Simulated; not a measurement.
How far is this CdH2O2 from the hull?

Level of theory: DFT PBE, scalar-relativistic, plane waves, PAW. All cells share a 420 eV cutoff and Γ-centred k meshes spaced at most about 0.3 Å⁻¹ (2π included). No spin polarisation.

Formation energies are uncorrected and refer to the elements' standard structures at the same level (H₂, O₂ as molecules).

These are static total energies at zero pressure. With hydrogen, zero-point motion can shift formation energies by some tens of meV/atom.

The competitors are the elements and 5 reference phases of this chemical system (from databases or known types: CdH2O2, CdO, CdO2, H2O, HO), relaxed at the same level; other known phases may be missing.

The candidate was reached from: CdH2O2 type. The sheet is periodic along a and b; c holds vacuum.

```cif
data_structure
_symmetry_space_group_name_H-M 'P 1'
_symmetry_Int_Tables_number 1
_cell_length_a 3.5772
_cell_length_b 3.5772
_cell_length_c 32.1395
_cell_angle_alpha 90.000
_cell_angle_beta 90.000
_cell_angle_gamma 120.000
_cell_volume 356.16
loop_
_atom_site_label
_atom_site_type_symbol
_atom_site_fract_x
_atom_site_fract_y
_atom_site_fract_z
_atom_site_occupancy
Cd1 Cd 0.00000 0.00000 0.29559 1
H1 H 0.66667 0.33333 0.23146 1
H2 H 0.33333 0.66667 0.35971 1
O1 O 0.33333 0.66667 0.32959 1
O2 O 0.66667 0.33333 0.26158 1
```

Problem. Is it stable, and against what?

Solution. Not the lowest form: another structure of the same formula lies lower. Its formation energy is -1.008 eV/atom. The lowest competing phase at this composition is this:

```tsv
phase	space group	source	share of atoms	ΔE_f (eV/atom)
CdH2O2	P1 (No. 1)	Materials Project	1.0000	-1.042
```

The candidate lies 34 meV/atom above this phase. The rivals are bulk phases, so the margin includes the cost of making a free sheet. Checks: no imaginary mode at Γ (other wave vectors untested).
